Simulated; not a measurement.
This is a relaxation of cell and atoms with a plane-wave code on GaSb as a honeycomb monolayer; the level of theory is LDA. The starting cell comes from a relaxation with PBE.

Input (YAML):
```yaml
crystal:
  lattice:
    - [4.3739159797, 0.0, 0.0]
    - [-2.1869579899, 3.7879223525, 0.0]
    - [0.0, 0.0, 24.6]
  atoms:
    - { symbol: Ga, position: [0.3333333333, 0.6666666667, 0.3191226632] }
    - { symbol: Sb, position: [0.6666666667, 0.3333333333, 0.3475440034] }
  periodic: [true, true, false]
kpoints:
  mp_grid: { grid: [6, 6, 1] }
hamiltonian:
  xc: lda
scf:
  occupations: { method: fermi_dirac, width: 0.02 }
relax:
  f_tol: 0.005
  cell: {}
```

It took 6.5 s on 1 × NVIDIA H100 80GB HBM3 with 2 threads of AMD EPYC 7R13 Processor (Zen 3), on a shared host, load about 3.5 per core; peak host memory 1.3 GiB.

Output, abridged:
```
Functional definition: SPW92
Crystal: 2 atoms, lattice volume = 407.574 Å³
Basis set: ecut = 420 eV, 8033 PW (Γ)
Bands: 18, of which v1, the nominal top of the filled ones, is band 14 counted from 1 (13 counted from 0)
Symmetry: 6 space group operations
Space group: P3m1 (ITA 156)
k-points: 7 of 36 (time reversal used)
preconditioner: auto → Resta (q_TF=auto, 1.746 Å⁻¹)  ε∞=1.3  [insulator: Δε(μ)=0.705 eV  σ=0.020 eV  ℏωp=7.8 eV]
SCF 1 converged in 7 iterations: F = -10041.951708 eV  dr2 = 4.12e-8
relax step 1: F+E_penalty+E_count = -10041.95170798 eV  max|allowed force component| = 2.508e-1 eV/Å  Δτ_max = 0.0000 Å  P = -1.501 N/m  Ω = 407.574 Å³
SCF 2 converged in 6 iterations: F = -10041.990744 eV  dr2 = 8.65e-8
relax step 2: F+E_penalty+E_count = -10041.99074416 eV  max|allowed force component| = 8.260e-2 eV/Å  Δτ_max = 0.0496 Å  P = -0.457 N/m  Ω = 395.477 Å³
SCF 3 converged in 6 iterations: F = -10041.997128 eV  dr2 = 6.36e-8
relax step 3: F+E_penalty+E_count = -10041.99712807 eV  max|allowed force component| = 4.168e-2 eV/Å  Δτ_max = 0.0181 Å  P = -0.018 N/m  Ω = 388.940 Å³
SCF 4 converged in 6 iterations: F = -10041.997562 eV  dr2 = 9.70e-9
relax step 4: F+E_penalty+E_count = -10041.99756173 eV  max|allowed force component| = 2.237e-3 eV/Å  Δτ_max = 0.0098 Å  P = -0.002 N/m  Ω = 388.053 Å³
SCF 5 converged in 7 iterations: F = -10041.997052 eV  dr2 = 7.04e-12
relax step 5: F+E_penalty+E_count = -10041.99705235 eV  max|allowed force component| = 2.140e-3 eV/Å  Δτ_max = 0.0000 Å  P = -0.001 N/m  Ω = 388.053 Å³  (SCF on a basis re-selected at this cell)
Free energy (F): -10041.997052 eV
Fermi energy:    -4.628087 eV
--- Forces (eV/Å), atoms counted from 1 ---
  atom   1  Ga      0.00000      0.00000      0.00220
  atom   2  Sb      0.00000      0.00000    -0.00208
--- 2D stress c σ (N/m, compression-positive) ---
       -0.000979       0.000000       0.000000
        0.000000      -0.000979       0.000000
        0.000000       0.000000       0.000000
  P = ½ c Tr σ = -0.0010 N/m
--- Relaxed structure (4 steps of the walk, 4 accepted, 1 SCFs on fresh bases) ---
  F+E_penalty+E_count = -10041.99705235 eV   max|allowed force component| = 2.140e-3 eV/Å
  cell:  # Å, volume = 388.0532 Å³
    - [4.267885, 0.000000, 0.000000]
    - [-2.133943, 3.696097, 0.000000]
    - [0.000000, 0.000000, 24.600000]
  atoms:
    - { symbol: Ga, position: [0.333333, 0.666667, 0.320005] }
    - { symbol: Sb, position: [0.666667, 0.333333, 0.346662] }
```

In 4 steps the area changed by -4.8 %; between the first SCF and the last, each on a basis chosen for its cell, the energy fell by 22.7 meV an atom. Final cell: in-plane lattice: a = 4.268 Å, b = 4.268 Å, γ = 120.0°; thickness between the outer nuclei 0.66 Å. Around Ga lie 3 Sb at 2.55 Å; around Sb lie 3 Ga at 2.55 Å.

Simulation only: spin-unpolarised, and no claim that this is the phase found in nature.
